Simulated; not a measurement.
Si₂NiPt: stable or not

The cell was found from a structure generator's guess, not taken from experiment.

Method: DFT PBE, scalar-relativistic, plane waves, PAW. Settings of the last relaxation (4-atom cell): 420 eV, 14×14×10 k points, Gaussian smearing of 0.10 eV, no spin polarisation.

```
Si Ni Pt
1.0
     3.30848    0.00000    0.00000
     0.00000    3.30848    0.00000
     0.00000    0.00000    4.88469
Si Ni Pt
2 1 1
Direct
  0.50000 0.50000 0.83542
  0.00000 0.00000 0.14974
  0.00000 0.00000 0.67544
  0.50000 0.50000 0.33939
```

The zero of energy is the elements' standard structures at the same level; no fitted shifts are applied.

**Question.** These tests were run: energy against the elements; random kick, then relaxation without symmetry; phonons on a 2×2×2 q mesh; elastic tensor. What do they show?

**Answer.**

```
                                         test                         result
                  energy against the elements                  −0.49 eV/atom
random kick, then relaxation without symmetry                        returns
                    phonons on a 2×2×2 q mesh  no imaginary mode on the mesh
                               elastic tensor        least eigenvalue 38 GPa
```

It fails none of these tests. Other phases of the system weren't compared here, so this isn't yet thermodynamic stability.

These runs have no spin–orbit coupling, which can matter for Pt. Trial moments died out on the coarse mesh, so the last step has no spin; another magnetic start might hold. The kick test ran on a coarse mesh. The run for the phonons used a 14×14×10 k mesh and Fermi–Dirac smearing of 0.15 eV. The run for the elastic tensor used a 14×14×10 k mesh and Fermi–Dirac smearing of 0.15 eV.

Wall-clock times, where recorded: PBE single point (4 atoms), 9.6 s; PBE cell relaxation (2 runs, 4 atoms), 60 to 64 s each; PBE elastic-constant run (4 atoms), 14 min; PBE phonon run, 16 min. They ran on 4 threads of Intel Xeon at 2.7 GHz. Launch command: `dft run input.yaml --threads 4 --pin off --max-ram 8192MiB --backend cpu --events-out ev --progress --plain --runs-dir out`. This isn't a like-for-like benchmark. The hosts were shared with other jobs. The program was a development build.
